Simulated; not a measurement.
La3In in the antiAuCu3 structure

The computed numbers are results of PBE, scalar-relativistic (no spin polarisation) in a plane-wave PAW code at 420 eV, 5×5×3 k-mesh, Gaussian smearing of 0.05 eV. The datasets are the program's generated set soft_2.

```xyz
8
Lattice="5.0755 0.0000 0.0000 0.0000 5.0755 0.0000 0.0000 0.0000 10.1510" Properties=species:S:1:pos:R:3 pbc="T T T"
La    0.0000    2.5377    2.5377
La    2.5377    2.5377    0.0000
La    2.5377    0.0000    2.5377
In    0.0000    0.0000    0.0000
La    0.0000    2.5377    7.6132
La    2.5377    2.5377    5.0755
La    2.5377    0.0000    7.6132
In    0.0000    0.0000    5.0755
```

The compound is reported in the structure type of the start.

The cell above (space group Pm-3m at a tolerance of 0.05 Å) comes from a relaxation within its symmetry on a finer mesh. All atoms were then moved at random (spread 0.10 Å) and the cell was relaxed without symmetry.

Q: What does it relax into?

A: Nothing lower is found: the energy ends 0.3 meV/atom under the undisturbed cell, though at a tolerance of 0.05 Å the end reads as P-4m2, so the landscape is flat or the relaxation stopped short. The test covers only distortions that fit this cell.

No spin–orbit coupling, a notable omission for heavy elements. The k-mesh is coarse, so small energy differences aren't converged.

Wall times with 8 atoms in the input, where recorded: PBE single point, 5.6 s; PBE cell relaxation, 4.6 min. They ran on 2 threads of Arm Neoverse V2. Launch command: `dft run input.yaml --threads 2 --pin off --max-ram 2662MiB --backend cpu --events-out ev --progress --plain --runs-dir out`. Each time covers all that its run computed. The hosts were shared with other jobs. The program was a development build.
